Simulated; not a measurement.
A plane-wave DFT run (scalar-relativistic PAW potentials unless the input names others): input and command.

```yaml
crystal:
  lattice:
    - [7.5104635529, 0.0, 0.0]
    - [-3.7552317764, 6.504252231, 0.0]
    - [0.0, 0.0, 4.5475062069]
  atoms:
    - { symbol: Ca, position: [0.5, 0.0, 0.0] }
    - { symbol: Ca, position: [0.5, 0.5, 0.0] }
    - { symbol: Ca, position: [0.0, 0.5, 0.0] }
    - { symbol: Hg, position: [0.0, 0.0, 0.0] }
    - { symbol: Hg, position: [0.3333333333, 0.6666666667, 0.5] }
    - { symbol: Hg, position: [0.6666666667, 0.3333333333, 0.5] }
basis:
  ecutwfc: 420
kpoints:
  mp_grid: { grid: [6, 6, 8] }
hamiltonian:
  xc: pbe
scf:
  occupations: { method: gaussian, width: 0.1 }
  max_iter: 80
output:
  forces: true
  eigenvalues: true
  stress: true
magnetization:
  spin_polarized: [1, 2]
```

```bash
dft run input.yaml --threads 1 --pin off --max-ram 2560MiB --backend cpu --events-out ev --progress --plain --runs-dir out
```

What will the program do with this input?

The program refuses it, because of a value of the wrong type (magnetization.spin_polarized: not typed → [1, 2]). Without that key it is accepted.

Abridged log:
```
Error: YAML parse error: error: line 27 column 19: expected string scalar
  --> <input>:27:19
   |
25 |   stress: true
26 | magnetization:
27 |   spin_polarized: [1, 2]
   |                   ^ expected string scalar
```